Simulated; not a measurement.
An ordered 4-atom cell of LiLaO₂ on the rocksalt lattice (P4/mmm) at its r2SCAN geometry, run at 3 levels of theory. No magnetic order and no zero-point or thermal motion; the cell was built from a prototype and may be hypothetical.

The HSE06+SOC input:
```yaml
crystal:
  lattice:
    - [3.557275128, 0.0, 0.0]
    - [0.0, 3.557275128, 0.0]
    - [0.0, 0.0, 4.5924944132]
  atoms:
    - { symbol: Li, position: [0.0, 0.0, 0.0] }
    - { symbol: O, position: [0.0, 0.0, 0.5] }
    - { symbol: La, position: [0.5, 0.5, 0.5] }
    - { symbol: O, position: [0.5, 0.5, 0.0] }
kpoints:
  mp_grid: { grid: [4, 4, 4] }
  band_path:
    path:
      - [0.0, 0.0, 0.0]
      - [0.0, 0.5, 0.0]
      - [0.5, 0.5, 0.0]
      - [0.0, 0.0, 0.5]
      - [0.0, 0.5, 0.5]
      - [0.5, 0.5, 0.5]
    npoints: 1
hamiltonian:
  xc: hse06
scf:
  occupations: { method: fixed }
  n_extra_bands: 10
magnetization:
  noncollinear: true
  spin_orbit: true
output:
  eigenvalues: true
  write_density: true
  write_potential: true
  elf: true
  volumetric_format: npy
```

Main results, then, where recorded, the levels near the gap in eV from the Fermi energy (columns number the bands from 0), one row a point of the path (Γ, X, M, Z, R, A):
```
Crystal: 4 atoms, lattice volume = 58.114 Å³
Symmetry: 16 space group operations + 16 with time reversal
Magnetic group: BNS 123.340 (UNI 1000)
```
```
Basis set: ecut = 420 eV, 1155 PW (Γ)
Bands: 36, of which v1, the nominal top of the filled ones, is band 26 counted from 1 (25 counted from 0)
k-points: 18 of 64
Exchange kernel: α = 0.2500, screened, ω = 0.2079 Å⁻¹, Wigner–Seitz truncation, v(0) = 1027.5390 eV·Å³, q-mesh 4×4×4
hybrid outer 1: dexx = +2.038e-2 eV, tail = 7.56e-5 eV
hybrid outer 2: dexx = +1.475e-6 eV, tail = 1.88e-7 eV, Δε = 9.91e-3 eV
Free energy (F): -7597.898808 eV
Fermi energy:    7.113125 eV
```
```tsv
band_20	band_21	band_22	band_23	band_24	band_25	band_26	band_27	band_28	band_29	band_30	band_31
-1.129	-1.129	-1.081	-1.081	-0.109	-0.109	2.612	2.612	4.793	4.793	7.126	7.126
-2.242	-2.242	-0.902	-0.902	-0.078	-0.078	6.076	6.076	6.314	6.314	7.011	7.011
-1.466	-1.466	-1.177	-1.177	0.000	0.000	4.450	4.450	4.507	4.507	7.315	7.315
-1.759	-1.759	-1.574	-1.574	-1.552	-1.552	2.791	2.791	6.494	6.494	6.850	6.850
-2.933	-2.933	-1.307	-1.307	-1.181	-1.181	5.966	5.966	7.009	7.009	7.084	7.084
-2.508	-2.508	-1.439	-1.439	-1.159	-1.159	6.485	6.485	6.539	6.539	7.316	7.316
```

The HSE06+SOC gap is indirect, 2.61 eV (M to Γ), below the direct gap of 2.72 eV at Γ.

Task: Another run on the same cell gave
```
Basis set: ecut = 420 eV, 1155 PW (Γ)
Bands: 18, of which v1, the nominal top of the filled ones, is band 13 counted from 1 (12 counted from 0)
k-points: 30 of 144
hybrid outer 1: dexx = +2.524e-2 eV, tail = 8.67e-5 eV
hybrid outer 2: dexx = +2.680e-6 eV, tail = 4.78e-8 eV, Δε = 6.73e-3 eV
Free energy (F): -7598.352712 eV
Fermi energy:    6.756710 eV
--- Stress (GPa, compression-positive) ---
       -0.670702       0.000000       0.000000
        0.000000      -0.670702       0.000000
        0.000000       0.000000      -1.132512
  P = ⅓ Tr σ = -0.8246 GPa (-8.246 kbar)
```
```tsv
band_10	band_11	band_12	band_13	band_14	band_15
-1.076	-1.076	-0.092	3.286	5.437	7.749
-2.226	-0.868	-0.046	6.762	6.984	7.639
-1.268	-1.268	0.000	5.147	5.147	8.005
-1.809	-1.539	-1.539	3.468	7.153	7.473
-2.907	-1.276	-1.148	6.602	7.635	7.772
-2.477	-1.259	-1.259	7.197	7.197	7.996
```
Which level of theory and mesh gave it?

Result: It is DDH-PBE0, judged by the exchange loop and the size of the gap (a near hybrid could fit too), on 6×6×4; the blocks that differ from the first input, but for the band path:
```yaml
crystal:
  host: atoms
kpoints:
  mp_grid: { grid: [6, 6, 4] }
hamiltonian:
  xc:
    exchange: pbe
    correlation: pbe
    exx: { coeff: inverse_dielectric }
scf:
  occupations: { method: fixed }
  n_extra_bands: 5
output:
  forces: true
  stress: true
  eigenvalues: true
```
(magnetization left out)
The DDH-PBE0 gap is indirect, 3.29 eV (M to Γ), below the direct gap of 3.38 eV at Γ. The mean pressure at these positions is -0.8 GPa, compression counted positive. The stress of a hybrid is loosely converged here.

Hartree-Fock. Against the first input these blocks differ (the band path and keys that only write files left aside):
```yaml
kpoints:
  mp_grid: { grid: [6, 6, 4] }
hamiltonian:
  xc: hf
scf:
  occupations: { method: fixed }
  n_extra_bands: 5
output:
  forces: true
  stress: true
  eigenvalues: true
```
(magnetization left out)

```
Basis set: ecut = 420 eV, 1155 PW (Γ)
Bands: 18, of which v1, the nominal top of the filled ones, is band 13 counted from 1 (12 counted from 0)
k-points: 30 of 144
hybrid outer 1: dexx = +1.089e0 eV, tail = 8.78e-3 eV
hybrid outer 2: dexx = +1.398e-3 eV, tail = 4.74e-5 eV, Δε = 6.37e-2 eV
hybrid outer 3: dexx = +3.665e-6 eV, tail = 1.37e-7 eV, Δε = 4.22e-3 eV
hybrid outer 4: dexx = +1.364e-8 eV, tail = 4.39e-9 eV, Δε = 2.47e-4 eV, ΔF = 1.42e-29 eV/Å
Free energy (F): -7507.448045 eV
Fermi energy:    3.442117 eV
--- Stress (GPa, compression-positive) ---
        4.023235       0.000000       0.000000
        0.000000       4.023235       0.000000
        0.000000       0.000000       5.430405
  P = ⅓ Tr σ = 4.4923 GPa (44.923 kbar)
```
```tsv
band_10	band_11	band_12	band_13	band_14	band_15
-0.888	-0.888	-0.110	10.447	12.775	15.814
-2.260	-0.645	-0.054	14.301	14.497	16.650
-1.372	-1.372	0.000	12.403	12.403	15.758
-2.033	-1.430	-1.430	10.676	14.815	15.440
-3.570	-1.142	-1.101	14.582	15.546	16.496
-2.699	-1.370	-1.370	14.809	14.809	16.482
```

The Hartree-Fock gap is indirect, 10.45 eV (M to Γ), below the direct gap of 10.56 eV at Γ. With the atoms held, the mean pressure is +4.5 GPa (compression positive). (The program warns that its thresholds are loose for a hybrid's stress.)

The hybrids run on coarser meshes, which limits their stresses and small splittings of levels.

Totals of different functionals, or with and without spin-orbit coupling, can't be compared.

Only the levels marked +SOC include spin-orbit coupling.

The meshes of the hybrids are coarse, so their gaps aren't converged to the digits shown.

Run times: 7 timed runs behind this (inputs of 4 atoms) needed 3.4 s to 3.2 min of wall time each (median 21 s), on 2 threads (processor not recorded). Of these: PBE band structure, 3.4 s; r2SCAN relaxation, 17 s; PBE relaxation, 21 s. Launch command: `dft run input.yaml --threads 2 --pin off --max-ram 2211MiB --backend cpu --events-out ev --progress --plain --runs-dir out`. The times give a sense of scale, and aren't a controlled comparison. The program was a development build.
